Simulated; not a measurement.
# SmAs: one candidate of a structure search, part 2 of 2

Where does this trial cell of SmAs go when cell and atoms are let free?

DFT PBE, scalar-relativistic, plane waves, PAW; 4f electrons in the core of a trivalent norm-conserving potential.

## Step 5: What came out

What follows sums up all 2 parts. Changes of volume or cell count from the first structure of part 1.

```
                              quantity                                                                      value
symmetry at the end (tolerance 0.05 Å)                                                space group Fm-3m (No. 225)
                     conventional cell  a = 5.943 Å, b = 5.943 Å, c = 5.943 Å, α = 90.00°, β = 90.00°, γ = 90.00°
                                volume                                                              26.24 Å³/atom
              energy over the elements                                                              -1.55 eV/atom
                       gap on the mesh                                                               none (metal)
```

The space group Fm-3m (No. 225) is kept, and the volume per atom shrinks by 11.1 % from the first guess. It lies below the elements, which doesn't yet make it stable: competing phases were not computed in this session. No finished test with a distortion of lower symmetry is shown, so the end may be a saddle point. Spin-orbit coupling is left out for Sm. The lanthanide's 4f electrons sit in the core of its potential, so it is trivalent by construction and shows no f bands or moments.

Time and hardware: 4 of the runs behind this (inputs of 2 atoms; 1 unconverged or failed) lasted 3 s to 6.8 min of wall time each, on one thread of Arm Neoverse V1. For example: PBE single point, 3 s; PBE cell relaxation (2 runs), 14 to 83 s each. Launch command: `dft run input.yaml --threads 1 --pin off --max-ram 2560MiB --backend cpu --events-out ev --progress --plain --runs-dir out`. This isn't a like-for-like benchmark. The hosts were shared, and the program was a development build.
